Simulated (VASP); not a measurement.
## VASP run on GdCu5

System: GdCu$_{5}$, a cell derived from the structure in space group 191 by a strain and random displacements, 12 atoms in the cell.

VASP input. INCAR
```
PREC = Accurate
GGA = PE
LASPH = .TRUE.
LREAL = .FALSE.
ADDGRID = .TRUE.
GGA_COMPAT = .FALSE.
ISYM = 0
ISMEAR = -1
SIGMA = 0.15
EDIFF = 1E-8
NELM = 150
NELMIN = 6
ALGO = Normal
ISIF = 2
IBRION = -1
NSW = 0
LMAXMIX = 6
ISPIN = 2
LORBIT = 11
MAGMOM = 7 7 0 0 0 0 0 0 0 0 0 0
ISTART = 1
ICHARG = 0
ENCUT = 420.0
NBANDS = 132
```

KPOINTS
```
mesh
0
Gamma
1 3 3
0 0 0
```

POSCAR
```
GdCu5
1.0
    -0.168487    0.000504    8.075671
     5.100118   -0.019544   -0.104429
    -2.566985    4.359847    0.052485
Gd Cu
2 10
Direct
  0.805410 0.810869 0.065021
  0.310611 0.845573 0.064575
  0.052744 0.364359 0.586211
  0.801486 0.520493 0.419668
  0.048500 0.863986 0.567492
  0.803175 0.178421 0.724953
  0.058356 0.329641 0.061233
  0.548140 0.333790 0.570448
  0.309418 0.530635 0.412631
  0.549244 0.816620 0.550046
  0.305154 0.173283 0.736619
  0.545070 0.321143 0.051801
```

Potentials (PBE.64), in the order of POSCAR: Gd Cu_pv

The WAVECAR comes from an earlier, cheaper step on the same cell.

Output, in brief

```
Pressure             : 30.4 kbar
Free energy TOTEN    : -63.3683 eV
Net moment           : 14.31 μB
Valence electrons    : 206
Irreducible k-points : 5
```

```tsv
atom	Fx (eV/Å)	Fy (eV/Å)	Fz (eV/Å)	moment (μB)
Gd1	1.069	0.233	-0.008	6.78
Gd2	-0.203	0.251	-0.238	6.78
Cu3	0.232	-0.356	0.281	0.01
Cu4	-0.451	-0.546	0.080	0.00
Cu5	-0.686	-0.369	0.212	0.01
Cu6	-0.574	0.152	-0.317	0.01
Cu7	0.274	0.757	-0.258	0.01
Cu8	0.174	-0.318	0.273	0.01
Cu9	-0.567	-0.431	-1.110	0.00
Cu10	0.728	0.444	0.777	0.01
Cu11	0.044	-0.256	-0.358	0.00
Cu12	-0.039	0.439	0.667	0.01
```
Site moments are counted near each atom and needn't add up to the net moment.

Stress tensor in GPa, compression positive:
```
 3.91  0.30  2.66
 0.30  5.26  0.30
 2.66  0.30 -0.06
```

VASP prints the stress at a fixed plane-wave basis, so it holds the Pulay stress of this cutoff.

The k-mesh is coarse, so these values belong to this mesh and can lie far from the converged ones. With an open f shell the self-consistent state may not be the lowest one. At or near VASP's default cutoff a basis error can pull the printed pressure down, by about 1 GPa or less for soft potentials and by 10 GPa or more for hard ones such as O, N and F, so even its sign can be wrong.
